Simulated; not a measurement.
The calculation used an electronic-structure code, DFT PBE, scalar-relativistic, plane waves, PAW. Several structures of ScAl₃N₃ were relaxed, and the powder pattern of one of them was computed from 10° to 70° in 2θ (λ = 1.5406 Å; lines under 1 % are left out).

Cu Kα1 powder pattern (kinematic, no thermal factors).
2θ (°) (relative intensity): 22.34 (11), 23.32 (13), 36.95 (77), 39.81 (9), 41.55 (100), 45.60 (36), 47.67 (4), 48.18 (3), 58.90 (5), 60.21 (29), 63.38 (47), 65.05 (1)

Question: Which structure gives it?
A.

```
Sc Al N
1.0
     4.43850    0.00000    0.00000
     0.14232    4.66574    0.00000
     2.16499    2.20757    4.39999
Sc Al N
1 3 3
Direct
  0.14703 0.41023 0.59078
  0.37674 0.13927 0.12155
  0.60776 0.89453 0.60782
  0.87557 0.67714 0.09823
  0.73453 0.03045 0.84603
  0.99057 0.80874 0.34440
  0.25340 0.52526 0.89118
```

B.

```
Sc Al N
1.0
     3.16918   -3.26964    0.00000
     3.16918    3.26964    0.00000
    -3.16356    0.00000    4.41659
Sc Al N
1 3 3
Direct
  0.06694 0.06694 0.03033
  0.56242 0.56242 0.04633
  0.81189 0.32334 0.54790
  0.32334 0.81189 0.54790
  0.46196 0.93337 0.30787
  0.93337 0.46196 0.30787
  0.66595 0.66595 0.78390
```

C.

```
Sc Al N
1.0
     4.25025    2.45388    1.73030
    -4.25025    2.45388    1.73030
     0.00000   -4.90776    1.73030
Sc Al N
1 3 3
Direct
  0.75304 0.75304 0.75304
  0.39336 0.39336 0.07446
  0.07446 0.39336 0.39336
  0.39336 0.07446 0.39336
  0.37986 0.37986 0.71505
  0.71505 0.37986 0.37986
  0.37986 0.71505 0.37986
```

D.

```
Sc Al N
1.0
    -2.17185    2.17185    3.97591
     2.17185   -2.17185    3.97591
     2.17185    2.17185   -3.97591
Sc Al N
1 3 3
Direct
  0.69861 0.69861 0.00000
  0.96059 0.46059 0.50000
  0.46059 0.96059 0.50000
  0.21885 0.21885 0.00000
  0.97565 0.97565 0.00000
  0.71269 0.21269 0.50000
  0.21269 0.71269 0.50000
```

Answer: D. Its strongest line, at 2θ = 41.55°, has d = λ/(2 sin θ) = 2.172 Å and is the (2 0 0) reflection of the conventional I4mm cell with a = 4.344 Å, c = 7.952 Å. The others have their strongest lines at 33.5° (A); 34.1° (B); 29.7° (C).

The cells needn't be stable.
